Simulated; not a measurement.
Theory: DFT PBE, scalar-relativistic, plane waves, PAW. Settings: cutoff 420 eV, Γ-centred meshes spaced at most about 0.3 Å⁻¹, and about 0.25 Å⁻¹ or finer for metals (2π included), Gaussian smearing. No spin polarisation.

These are static total energies at zero pressure.

Compare these two cells of Ga3O2, each relaxed at this level.

A.

```xyz
5
Lattice="3.0882 0.0000 0.0000 -1.5441 2.6745 0.0000 0.0000 0.0000 9.0325" Properties=species:S:1:pos:R:3 pbc="T T T"
Ga    0.0000    0.0000    0.0000
Ga    0.0000    1.7830    6.7517
Ga    1.5441    0.8915    2.2808
O     0.0000    1.7830    3.0293
O     1.5441    0.8915    6.0032
```

B.

```xyz
5
Lattice="0.0000 3.1800 4.2477 2.9910 0.0000 4.2477 2.9910 3.1800 0.0000" Properties=species:S:1:pos:R:3 pbc="T T T"
Ga    2.9910    3.1800    7.3133
Ga    4.4865    4.7699    5.6801
Ga    1.4955    1.5900    1.4324
O     2.9910    4.9873    4.4657
O     2.9910    1.3726    4.4657
```

Problem. Which is lower in energy, and by how much?

Solution. A is lower, by 60 meV/atom. A has space group P-3m1 (No. 164), 14.9 Å³/atom and no gap on its mesh; B has space group Fmm2 (No. 42), 16.2 Å³/atom and no gap. Counting O atoms around Ga (those within 1.25 times the shortest such distance or 1.15 times the sum of covalent radii; the shortest distance is added where it is long for a bond; a slash parts the counts of unlike sites), A has Ga 3/6 from 3.5 Å and B has Ga 2. In A, Ga on a site of symmetry -3m has 6 Ga at 2.90 Å and 6 Ga at 3.09 Å; Ga on a site of symmetry 3m has 3 O at 1.93 Å and 3 Ga at 2.90 Å; O is surrounded by 3 Ga at 1.93 Å. In B, around Ga on a site of symmetry mm2 lie 2 O at 1.96 Å; Ga on a site of symmetry 2 has 2 O at 1.94 Å; O has 3 Ga at 1.94–1.96 Å. Both come from invented guesses.

Weakly bound directions are ill-defined at this level, which has no dispersion term (P-3m1), and this can change margins and order among such cells. In P-3m1, Fmm2 an odd number of electrons in the primitive cell allows no gap without spin; a larger cell or a magnetic state could open one. Cells relaxed within their symmetry can be saddle points.
